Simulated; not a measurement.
Level of theory: DFT PBE, scalar-relativistic, plane waves, PAW. All cells share a 420 eV cutoff and Γ-centred k meshes spaced about 0.3 Å⁻¹ or finer (0.25 for metals, 2π included). No spin polarisation.

Temperature and zero-point effects are left out.

Compare these two cells of LiGe4N3, each relaxed at this level.

A.

```xyz
8
Lattice="3.0658 0.0000 0.0000 -1.5329 2.6551 0.0000 0.0000 0.0000 13.0500" Properties=species:S:1:pos:R:3 pbc="T T T"
Li    0.0000    0.0000    0.0000
Ge    1.5329    0.8850    2.4092
Ge    0.0000    1.7700   10.6409
Ge    1.5329    0.8850    7.8843
Ge    0.0000    1.7700    5.1657
N     0.0000    1.7700    1.4716
N     1.5329    0.8850   11.5785
N     0.0000    0.0000    6.5250
```

B.

```xyz
8
Lattice="1.5286 0.8826 12.8546 -1.5286 0.8826 12.8546 0.0000 -1.7651 12.8546" Properties=species:S:1:pos:R:3 pbc="T T T"
Li    0.0000    0.0000   19.2819
Ge    0.0000    0.0000   34.5510
Ge    0.0000    0.0000    4.0128
Ge    0.0000    0.0000   27.0725
Ge    0.0000    0.0000   11.4913
N     0.0000    0.0000   30.6604
N     0.0000    0.0000    7.9035
N     0.0000    0.0000    0.0000
```

Task: Which is lower in energy, and by how much?

Result: B is lower, by 10 meV/atom. A has space group P-3m1 (No. 164), 13.3 Å³/atom and no gap on its mesh; B has space group R-3m (No. 166), 13.0 Å³/atom and no gap. Even the lower one lies +0.17 eV/atom against the reference forms of the elements (uncorrected), so neither is stable at this level. In A, Li is surrounded by 6 N at 2.30 Å; around Ge on its first site lie 3 N at 2.00 Å; N on a site of symmetry 3m is surrounded by 3 Ge at 2.00 Å and 3 Li at 2.30 Å; 2 more sites not described. In B, Li has 6 N at 2.30 Å; Ge on its first site is surrounded by 3 N at 2.00 Å; around N on a site of symmetry 3m lie 3 Ge at 2.00 Å and 3 Li at 2.30 Å; 2 more sites not described. Both come from trial cells of a structure search, whose lowest cell (Pm, 14.7 Å³/atom) lies 63 meV/atom below the lower of the two.

The k mesh leaves some 4 meV/atom of noise in the energy of each metallic cell. No dispersion correction is applied, so the spacing and binding between layers, chains or molecules are poorly described (P-3m1, R-3m), and this can change margins and order among such cells. The zero gap of R-3m may come from the functional, which often closes small gaps. Cells relaxed within their symmetry can be saddle points. Some structure types and database cells were kept out of the candidates from the start, so a known form may be missing.

The two cells are stacking variants of the same slabs: Li–N sheets capped on both sides by Ge alternate with Ge–N–Ge layers, and only the relative orientation and registry differ. That explains the matching Li–N and Ge–N distances and the small energy difference of 10 meV/atom. B also closes up slightly between slabs, in line with its smaller volume, but this is no sign of a different bonding scheme.

Formal counting with Li(I) and nitride leaves all germanium as Ge(II), so the missing gap doesn't follow from an odd or unbalanced electron count. Each Ge has its N neighbours on one side and turns its lone-pair side towards Ge of the next slab. Overlap of these filled 4s-derived states with empty Ge 4p states probably closes the gap. The positive energy against the elements fits the strong bond of N₂ and the preference of germanium nitrides for tetrahedral Ge(IV). The lower, roomier Pm cell suggests that this close-packed layering suits Ge(II) poorly.

Timing: 3 of the runs behind this (PBE cell relaxation; inputs of 8 atoms) needed 2.4 to 4.4 min of wall time each, on one thread of Intel Xeon at 2.7 GHz. Launch command: `dft run input.yaml --threads 1 --pin off --max-ram 2560MiB --backend cpu --events-out ev --progress --plain --runs-dir out`. The hosts were shared, so the times are rough. The program was a development build.
